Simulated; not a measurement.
Input

```yaml
crystal:
  lattice:
    - [2.3354746722, -3.9090875424, 0.0]
    - [2.3354746722, 3.9090875424, 0.0]
    - [0.0, 0.0, 4.5855970268]
  atoms:
    - { symbol: Ga, position: [0.8439416661, 0.1560583339, 0.0826813058] }
    - { symbol: Ga, position: [0.6560583339, 0.3439416661, 0.5826813058] }
    - { symbol: Ga, position: [0.1560583339, 0.8439416661, 0.9173186942] }
    - { symbol: Ga, position: [0.3439416661, 0.6560583339, 0.4173186942] }
hamiltonian:
  xc: revpbe
  pseudopotentials:
    kind: paw
    paw:
      Ga: "pseudopotentials/Ga.paw"
basis:
  ecutwfc: 420
  fft_grid_basis: typed
kpoints:
  mp_grid: { grid: [10, 10, 9], shift: [0, 0, 0] }
magnetization:
  spin_polarized: false
scf:
  occupations: { method: fermi_dirac, width: 0.1 }
```

and its output:

```
Engine: dft, x86_64-unknown-linux-gnu
Pseudopotentials: kind: paw
Pseudopotential: Ga, paw, valence charge 13, recommended cutoff 420 eV (normal) 
Functional definition: revPBE
  parameter kappa = 1.245
  parameter beta = 0.06672455060314922
  exchange = pbe_x(kappa = kappa, mu = beta*pi^2/3)
  correlation = pbe_c(beta = beta)
Crystal: 4 atoms, lattice volume = 83.729 Å³
Basis set: ecut = 420 eV, 1645 PW (Γ)
Bands: 30, of which v1, the nominal top of the filled ones, is band 26 counted from 1 (25 counted from 0)
Symmetry: 8 space group operations
Space group: Cmce (ITA 64), of the structure as read, at distance tolerance 4.4e-5 Å
k-points: 155 of 900
Non-local potential: Ga, projectors of the file, l = 0: 2, l = 1: 2, l = 2: 3, l = 3: 1
PAW form: soft (Blöchl's): semilocal exchange-correlation on the pseudo side does not see the compensation charge
PAW frozen core: Ga, regenerated for the run's functional, and the local potential with it (the file was generated under x = pbe(κ = 0.804, μ = 0.2195149727645171), c = pbe(β = 0.06672455060314922))
PAW one-centre angular grid: Ga, 590 points (default); XC on 64 Gauss nodes
Initial density: superposition of atomic densities (neutral atoms: chi_scale 0, normalization atom), corrected by the library's trained network
Initial wavefunctions: pseudopotential atomic-orbital guess
Functional: x = revpbe(κ = 1.245, μ = 0.2195149727645171), c = pbe(β = 0.06672455060314922)
SCF iter   1: F=—  HF=-15148.007326 eV  |F-HF|=—  |Δ(HF+E_count)|=         —  Δρ=2.85e-3  dr2=2.96e-3  ethr=1.77e-3  ⟨swp⟩=5.6  Hψ=17255  notcnv=0
SCF iter   2: F=—  HF=-15148.008143 eV  |F-HF|=—  |Δ(HF+E_count)|=   8.16e-4  Δρ=2.65e-3  dr2=3.42e-3  ethr=5.69e-6  ⟨swp⟩=2.0  Hψ=9944  notcnv=0
SCF iter   3: F=—  HF=-15148.004620 eV  |F-HF|=—  |Δ(HF+E_count)|=   3.52e-3  Δρ=5.23e-4  dr2=1.95e-4  ethr=5.69e-6  ⟨swp⟩=2.0  Hψ=8690  notcnv=0
SCF iter   4: F=—  HF=-15148.004660 eV  |F-HF|=—  |Δ(HF+E_count)|=   4.00e-5  Δρ=1.39e-4  dr2=1.45e-5  ethr=3.74e-7  ⟨swp⟩=3.0  Hψ=8843  notcnv=0
SCF iter   5: F=—  HF=-15148.004661 eV  |F-HF|=—  |Δ(HF+E_count)|=   1.11e-6  Δρ=4.85e-5  dr2=2.41e-6  ethr=2.79e-8  ⟨swp⟩=2.0  Hψ=8692  notcnv=0
SCF iter   6: F=—  HF=-15148.004661 eV  |F-HF|=—  |Δ(HF+E_count)|=   7.30e-8  Δρ=2.21e-5  dr2=3.84e-7  ethr=4.63e-9  ⟨swp⟩=2.0  Hψ=8697  notcnv=0
SCF iter   7: F=-15148.004661 eV  HF=-15148.004661 eV  |F-HF|=1.77e-8  |Δ(HF+E_count)|=   7.75e-8  Δρ=5.58e-6  dr2=3.63e-8  ethr=1.92e-10  ⟨swp⟩=3.0  Hψ=12551  notcnv=0
SCF 1 converged in 7 iterations: F = -15148.004661 eV  dr2 = 3.63e-8
SCF converged after 7 iterations
Free energy (F): -15148.004661 eV
Harris-Foulkes:  -15148.004661 eV  (|F-HF|=1.77e-8)
Internal energy: -15147.969929 eV  (E = F + TS)
E sigma→0 (E₀):  -15147.987295 eV
Entropy (-TS):   -0.034732 eV (-8.683 meV/atom)
Fermi energy:    8.286477 eV
--- Per-component energies (eV) ---
  E_band       = -212.869322
  E_kinetic    = 458.023938
  E_local      = -7772.786495  (includes V_loc(G=0)·N_el)
  E_nonlocal   = 1690.282990
  E_hartree    = 3633.836791
  E_xc         = -275.999359
  E_vxc        = -230.175116  (∫ρ·V_xc dr)
  E_paw        = -7961.656977  (= ΣΔE_a)
  E_vpaw       = -1625.884620  (= ΣTr[D̂ρ^β])
  E_aug_tail   = -0.000444  (compensation charges beyond the density's cutoff)
  E_ewald      = -4919.312898
  E_core_change = -0.357476  (= ΣΔE_core)
  E_smearing   = -0.034732  (= −TS)
  E_closure    = -0.000000  (closes the sum)
  Σ components = -15148.004661   (vs F -15148.004661, Δ=0.00e0)
```

The run behind this (4 atoms in its input) took 4.1 s of wall time on 4 threads (processor not recorded). The program was a development build.
